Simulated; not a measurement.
# Be started on an Al site in zincblende AlN, 64 atoms, charge +1

All numbers below come from an electronic-structure code, DFT, PBEsol, PAW, plane waves.

Command:

```sh
dft run in.yaml --threads 8 --pin off --max-ram 17100MiB --runs-dir r --events-out ev --progress --plain
```

The input less its lattice and atoms (starting moments on atoms near the defect: 2 μB in all):

```yaml
crystal:
  symmetry: { detect: false }
kpoints:
  mp_grid: { grid: [1, 1, 1], shift: [0.25, 0.25, 0.25] }
hamiltonian:
  xc: pbesol
total_charge: 1
magnetization:
  spin_polarized: true
scf:
  occupations: { method: fermi_dirac, width: 0.01 }
relax:
  f_tol: 0.03
  max_steps: 80
  escape_saddle: false
  adjacent_minimum: "off"
output:
  forces: true
  eigenvalues: true
  populations: true
  charged_corrections: { epsilon: 8.5 }
```

Start:

```xyz
64
Lattice="8.7554 0.0000 0.0000 0.0000 8.7554 0.0000 0.0000 0.0000 8.7554" Properties=species:S:1:pos:R:3 pbc="T T T"
Al    0.0050    8.7464    8.7480
Al    8.7472    8.7400    4.3809
Al    8.7554    4.3678    0.0178
Al    0.0058    4.4042    4.3865
Al    4.3938    8.7478    8.7306
Al    4.3789    8.7413    4.3752
Al    4.3755    4.3836    0.0009
Al    2.2050    2.2313    0.0023
Al    2.1982    2.1553    4.3649
Al    2.1721    6.5481    0.0007
Al    2.1793    6.5814    4.3929
Al    6.6104    2.1620    0.0093
Al    6.5809    2.1906    4.3696
Al    6.5589    6.5336    0.0063
Al    6.5691    6.5441    4.3528
Al    2.1727    0.0143    2.2045
Al    2.1903    0.0099    6.5660
Al    2.1995    4.3708    2.1547
Al    2.1750    4.4019    6.5702
Al    6.5530    8.7266    2.1927
Al    6.5658    8.7297    6.5810
Al    6.5608    4.3880    2.1604
Al    6.5778    4.4072    6.5572
Al    8.7509    2.1836    2.2041
Al    0.0048    2.1839    6.5527
Al    8.7394    6.5756    2.1944
Al    8.7232    6.5667    6.5559
Al    4.3857    2.1782    2.1802
Al    4.3916    2.1872    6.5811
Al    4.3764    6.5466    2.1786
Al    4.3572    6.5390    6.5754
Be    4.4017    4.3638    4.3535
N     1.1065    1.0991    1.1112
N     1.1130    1.0831    5.4368
N     1.1112    5.4738    1.1088
N     1.0982    5.4541    5.4917
N     5.4643    1.1154    1.0812
N     5.4774    1.1041    5.4542
N     5.4396    5.4881    1.0862
N     5.5107    5.4684    5.5072
N     3.3115    3.2585    1.0959
N     3.2891    3.2984    5.4590
N     3.2626    7.6360    1.0703
N     3.3165    7.6545    5.4303
N     7.6702    3.3061    1.1145
N     7.6389    3.3178    5.4997
N     7.6899    7.6489    1.1163
N     7.6302    7.6419    5.4541
N     3.2853    1.0942    3.2587
N     3.3008    1.0810    7.6760
N     3.2835    5.4865    3.3153
N     3.2434    5.4776    7.6413
N     7.6696    1.1017    3.2662
N     7.6904    1.1197    7.6630
N     7.6692    5.4800    3.2769
N     7.6439    5.4662    7.6644
N     1.0901    3.3160    3.3091
N     1.0809    3.2998    7.6410
N     1.0627    7.6405    3.3179
N     1.1080    7.6679    7.6402
N     5.4592    3.2726    3.2941
N     5.4902    3.2652    7.6250
N     5.4771    7.6742    3.2888
N     5.4663    7.6223    7.7077
```

Steps:

```json
{"step": "start", "energy less the first (eV)": "0.000", "largest force component (eV/Å)": "1.302"}
{"step": "1", "energy less the first (eV)": "-0.592", "largest force component (eV/Å)": "0.781"}
{"step": "2", "energy less the first (eV)": "-0.839", "largest force component (eV/Å)": "0.136"}
{"step": "3", "energy less the first (eV)": "-0.848", "largest force component (eV/Å)": "0.047"}
{"step": "4", "energy less the first (eV)": "-0.850", "largest force component (eV/Å)": "0.014"}
```

A structure on the way, about -0.84 eV from the start:

```xyz
64
Lattice="8.7554 0.0000 0.0000 0.0000 8.7554 0.0000 0.0000 0.0000 8.7554" Properties=species:S:1:pos:R:3 pbc="T T T"
Al    8.7553    8.7519    8.7531
Al    0.0012    8.7509    4.3814
Al    8.7532    4.3814    8.7515
Al    0.0060    4.3684    4.3718
Al    4.3883    8.7522    8.7521
Al    4.3704    8.7524    4.3753
Al    4.3773    4.3710    0.0049
Al    2.1966    2.1934    0.0007
Al    2.2065    2.2032    4.3647
Al    2.1959    6.5601    0.0046
Al    2.2116    6.5469    4.3866
Al    6.5597    2.1883    8.7543
Al    6.5476    2.2094    4.3891
Al    6.5643    6.5611    8.7443
Al    6.5433    6.5423    4.3802
Al    2.1967    0.0024    2.1912
Al    2.1899    8.7536    6.5613
Al    2.2040    4.3647    2.2080
Al    2.2113    4.3905    6.5467
Al    6.5605    8.7528    2.1933
Al    6.5650    8.7478    6.5580
Al    6.5536    4.3826    2.2117
Al    6.5456    4.3787    6.5394
Al    0.0012    2.1892    2.1914
Al    0.0008    2.1904    6.5604
Al    8.7531    6.5612    2.1895
Al    8.7501    6.5610    6.5632
Al    4.3694    2.2075    2.2106
Al    4.3935    2.2129    6.5478
Al    4.3926    6.5425    2.2116
Al    4.3807    6.5403    6.5413
Be    4.4288    4.4095    4.4028
N     1.0968    1.0902    1.0904
N     1.1038    1.1004    5.4652
N     1.1047    5.4635    1.1002
N     1.0936    5.4670    5.4698
N     5.4683    1.1037    1.1049
N     5.4701    1.0913    5.4691
N     5.4735    5.4680    1.0946
N     5.4210    5.4167    5.4185
N     3.2846    3.2819    1.0920
N     3.3175    3.3165    5.4238
N     3.2870    7.6493    1.1056
N     3.2865    7.6591    5.4698
N     7.6540    3.2863    1.0995
N     7.6617    3.2826    5.4708
N     7.6603    7.6580    1.0946
N     7.6547    7.6533    5.4672
N     3.2832    1.0913    3.2820
N     3.2857    1.0979    7.6514
N     3.3177    5.4262    3.3199
N     3.2903    5.4681    7.6589
N     7.6548    1.1027    3.2833
N     7.6590    1.0957    7.6577
N     7.6596    5.4676    3.2878
N     7.6557    5.4667    7.6529
N     1.0933    3.2803    3.2798
N     1.1059    3.2819    7.6504
N     1.1023    7.6494    3.2847
N     1.0981    7.6573    7.6568
N     5.4286    3.3247    3.3268
N     5.4680    3.2854    7.6610
N     5.4708    7.6610    3.2855
N     5.4713    7.6549    7.6530
```

End:

```xyz
64
Lattice="8.7554 0.0000 0.0000 0.0000 8.7554 0.0000 0.0000 0.0000 8.7554" Properties=species:S:1:pos:R:3 pbc="T T T"
Al    0.0017    8.7541    8.7552
Al    8.7531    8.7504    4.3859
Al    8.7532    4.3851    8.7516
Al    0.0036    4.3719    4.3730
Al    4.3886    8.7505    8.7517
Al    4.3750    0.0006    4.3728
Al    4.3749    4.3717    0.0015
Al    2.1948    2.1918    8.7549
Al    2.2062    2.2032    4.3631
Al    2.1929    6.5597    0.0008
Al    2.2102    6.5467    4.3915
Al    6.5628    2.1901    0.0009
Al    6.5499    2.2075    4.3907
Al    6.5657    6.5623    8.7482
Al    6.5483    6.5453    4.3778
Al    2.1948    8.7538    2.1927
Al    2.1932    8.7552    6.5607
Al    2.2064    4.3622    2.2044
Al    2.2102    4.3908    6.5479
Al    6.5627    8.7553    2.1910
Al    6.5657    8.7470    6.5634
Al    6.5497    4.3897    2.2084
Al    6.5482    4.3768    6.5465
Al    0.0017    2.1916    2.1927
Al    0.0027    2.1902    6.5606
Al    0.0027    6.5597    2.1912
Al    8.7498    6.5625    6.5634
Al    4.3658    2.2038    2.2048
Al    4.3938    2.2071    6.5477
Al    4.3936    6.5467    2.2084
Al    4.3801    6.5454    6.5464
Be    4.4267    4.4176    4.4160
N     1.0956    1.0921    1.0930
N     1.1019    1.0987    5.4663
N     1.1019    5.4655    1.0999
N     1.0941    5.4691    5.4699
N     5.4686    1.0992    1.1000
N     5.4723    1.0911    5.4695
N     5.4721    5.4686    1.0920
N     5.4206    5.4174    5.4183
N     3.2841    3.2807    1.0909
N     3.3128    3.3102    5.4331
N     3.2863    7.6512    1.1004
N     3.2883    7.6582    5.4696
N     7.6545    3.2829    1.1006
N     7.6613    3.2850    5.4695
N     7.6602    7.6569    1.0948
N     7.6539    7.6508    5.4667
N     3.2842    1.0900    3.2816
N     3.2863    1.0995    7.6522
N     3.3135    5.4314    3.3120
N     3.2883    5.4688    7.6592
N     7.6544    1.0995    3.2839
N     7.6603    1.0939    7.6578
N     7.6614    5.4685    3.2859
N     7.6539    5.4659    7.6517
N     1.0931    3.2807    3.2817
N     1.1027    3.2832    7.6520
N     1.1028    7.6512    3.2840
N     1.0971    7.6568    7.6579
N     5.4325    3.3126    3.3137
N     5.4722    3.2849    7.6591
N     5.4719    7.6581    3.2859
N     5.4694    7.6507    7.6518
```

The run converged.

Time: 65 s of wall time on 8 threads of a Neoverse-V1 processor, on a host shared with other runs; peak host memory 1.6 GiB.

(1) How much energy did the relaxation gain, and which atom moved most?

The moment started at 2 μB and ended at 2.0 μB; no other spin state is shown. The one k point has no symmetry partners, which can distort the end along one axis.

## Answers

(1) 0.85 eV in 4 steps, from a start with small random displacements; atom 40 (N) moved 0.14 Å, the median atom 0.03 Å (drift of the whole cell removed).
